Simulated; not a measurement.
NiGe3 under compression: one row to predict

The structure comes from a generated guess, relaxed at this level; another structure or a mixture of phases may lie lower.

Method: DFT PBE, scalar-relativistic, plane waves, PAW. Settings of the last relaxation (4-atom cell): 420 eV, 12×12×4 k points, Gaussian smearing of 0.10 eV, no spin polarisation.

```xyz
4
Lattice="2.8356 0.0000 0.0000 0.0000 2.8356 0.0000 0.0000 0.0000 8.5423" Properties=species:S:1:pos:R:3 pbc="T T T"
Ni    0.0000    0.0000    4.2712
Ge    1.4178    1.4178    2.7130
Ge    1.4178    1.4178    5.8294
Ge    1.4178    1.4178    0.0000
```

The cell was set to several volumes, with shape and atoms relaxed at each where symmetry leaves them free. Pressure is positive in compression, and energies count from the lowest row. No row has a gap on its mesh.

```tsv
row	V (Å³/atom)	P (GPa)	ΔE (meV/atom)
1	15.111	12.99	74.3
2	15.626	8.84	39.5
3	16.142	?	?
4	16.657	2.52	4.1
5	17.172	0.01	0.0
6	17.687	-2.09	3.4
7	18.202	-3.83	13.0
8	18.889	-5.65	33.5
```

Question: Find B = −V·ΔP/ΔV from rows 4 and 6 and from rows 1 and 2, and from the two its slope B′ and its value B0 at zero pressure.

Answer: Rows 4 and 6 give −(16.657 + 17.687)/2 × (-2.09 − (2.52))/(17.687 − 16.657) = 76.9 GPa at a mean pressure of 0.22 GPa. Rows 1 and 2 give −(15.111 + 15.626)/2 × (8.84 − (12.99))/(15.626 − 15.111) = 123.8 GPa at a mean pressure of 10.91 GPa. So B′ = (123.8 − 76.9)/(10.91 − (0.22)) = 4.39 and B0 = 76.9 − 4.39 × (0.22) = 75.9 GPa. A third-order Birch–Murnaghan fit to all the energies gives B0 = 75.3 GPa and B′ = 4.5.

Question: Estimate the pressure and energy of row 3.

Answer: From row 5, V0 = 17.172 × (1 + (0.01)/75.9) = 17.174 Å³/atom. Murnaghan's form P = (B0/B′)·[(V0/V)^B′ − 1] gives (75.9/4.39) × [(17.174/16.142)^4.39 − 1] = 5.41 GPa; the computed pressure is 5.42 GPa, so the estimate is off by -0.01 GPa. The work of compression from row 4, with the mean of the two pressures, gives ΔE = 4.1 + (5.41 + 2.52)/2 × (16.657 − 16.142)/160.2 × 1000 = 16.8 meV/atom (1 eV/Å³ = 160.2 GPa); the computed value is 16.8 meV/atom.

Trial moments died out on the coarse mesh, so the last step has no spin; another magnetic start might hold. All volumes keep the k mesh of the relaxed cell. A later test with randomly moved atoms came back to the same energy, though modes that don't fit the test's cell weren't probed.

Wall times with 4 atoms in the input, where recorded: PBE fixed-volume relaxation (7 runs), 43 to 50 s each; PBE cell relaxation (2 runs), 76 s to 1.7 min each. They ran on one thread of Intel Xeon Platinum 8259CL (Skylake/Cascade Lake). Launch command: `dft run input.yaml --threads 1 --pin off --max-ram 2560MiB --backend cpu --events-out ev --progress --plain --runs-dir out`. The times give a sense of scale, and aren't a controlled comparison. The hosts were shared with other jobs. The program was a development build.
